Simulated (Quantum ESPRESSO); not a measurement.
Crystal: TiTe.

```
Ti Te
1.0
     4.86799    0.00000    0.00000
     0.00000    4.86799    0.00000
     0.00000    0.00000    6.06066
Ti Te
2 2
Direct
  0.00000 0.50000 0.00000
  0.50000 0.00000 0.50000
  0.00000 0.00000 0.25000
  0.00000 0.00000 0.75000
```

The cell comes from a database or a generator and needn't be the stable form of this composition.

Base run:

```yaml
Program: Quantum ESPRESSO 7.5
Functional: RPBE
Potentials_or_basis: unnamed-code NC SR PBE
Cutoff: 1156 eV
Density_cutoff: 4626 eV
k_mesh: 4 × 4 × 3
Occupations: gaussian, width 0.05 eV
Spin: collinear spin, antiferromagnetic start
Starting_moments: "[2.0, -2.0, 0.0, 0.0] μB"
Hubbard_terms: Ti d U = 2 eV
```

Its results: band gap on the k mesh none (metal or under the smearing width); pressure 3.6 GPa; net moment 0.02 μB per cell; site moments Ti +1.75, -1.75; Te -0.00 μB.

Question: After a change of settings the same cell gave: band gap on the k mesh none (metal or under the smearing width); pressure 2.3 GPa; net moment 0.00 μB per cell; site moments Ti +1.74, -1.74; Te -0.00 μB. Which change was it?
A. functional from RPBE to PBEsol
B. functional from RPBE to PW91
C. functional from RPBE to revPBE

Answer: B.

PW91 binds more tightly than RPBE, so the same cell stands under less pressure.

Caveats: the potentials were made for another functional, which shifts forces and pressure; the U is typed as a test and isn't derived for this compound.

Runs at the PBE level aren't shown here.

Wall times with 4 atoms in the input: revPBE+U single point, 4.7 min; PBEsol+U single point, 5.2 min; RPBE+U single point, 5.3 min; PW91+U single point, 5.4 min. They ran on 2 MPI ranks of Arm Neoverse V2. Launch command: `OMP_NUM_THREADS=1 mpirun -n 2 pw.x -nk 2 -in pw.in > pw.out`. The times give a sense of scale, and aren't a controlled comparison. The hosts were shared, so the times are rough.
